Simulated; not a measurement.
**Screened interactions on the Nd 4f shell in RbNdO2 (constrained RPA)**

```xyz
4
Lattice="1.8190 1.0502 6.5264 -1.8190 1.0502 6.5264 0.0000 -2.1004 6.5264" Properties=species:S:1:pos:R:3 pbc="T T T"
Rb    0.0000    0.0000    9.7897
Nd    0.0000    0.0000    0.0000
O     0.0000    0.0000    5.3558
O     0.0000    0.0000   14.2236
```

Static constrained RPA on plane waves and PAW, scalar-relativistic, on a state without spin or U. Transitions among the bands of the window are left out of the screening, since a model of those bands treats them itself; v1 is the nominal top filled band and c1 the next. U, U′ and J are Kanamori averages: repulsion in one orbital, between two orbitals, and their exchange. ± is the run's own bound on what its cutoffs leave out. F0 and J̄ are the shell's Slater averages, which DFT+U uses.

Q: How large are U and J on the Nd 4f shell, bare and screened?

A: 
```tsv
functional	cutoff (eV)	model	window	screening to	empty bands	k and q mesh	U (eV)	U′ (eV)	J (eV)	F0 (eV)	J̄ (eV)	bare U (eV)	bare J (eV)
PBE	420	f	v2 to c5	150 eV	249	4×4×4	5.80 ± 0.01	4.68	0.53	4.84	0.69	24.97	0.67
```

Screening cuts U from 25.0 to 5.8 eV, but J only from 0.67 to 0.53 eV: exchange comes from the aspherical part of the shell's charge, which the surroundings hardly screen. Of 4 runs of this kind 3 are left out: 3 didn't converge.

Caveats: coarse k-point mesh; it rests on a state without spin or U, which isn't the ground state of the open shell; the cell was built on a prototype listed for this compound, which may not be its ambient form.

The large bare repulsion reflects how compact the Nd 4f shell is, held inside the filled 5s and 5p shells. Most of the reduction to 5.80 eV probably comes from polarisation of the oxide ions and from virtual transitions between O 2p, Nd 4f and Nd 5d states, which answer a change in the shell's total charge. What remains is still large for orbitals that overlap so little with oxygen, which supports treating the 4f electrons as localised and strongly correlated. Exchange stays close to its bare value, so the Hund's-rule multiplets of Nd³⁺ should be largely atomic in character.

The two sets of averages aren't interchangeable. F0, at 4.84 eV, lies below U because it also averages over pairs of different orbitals, which repel each other less. In DFT+U it belongs with J̄; putting the Kanamori U in its place would overstate the correction. None of these interactions is itself a band gap, which also depends on the 4f level's position relative to O 2p and Nd 5d.

The PBE single point behind this (4 atoms in its input) took 7.3 min of wall time on 4 threads of Arm Neoverse V2, with a peak memory of 1.5 GiB. Launch command: `dft run input.yaml --threads 4 --pin off --max-ram 6144MiB --backend cpu --events-out ev --progress --plain --runs-dir out`. The host was shared, and the program was a development build.
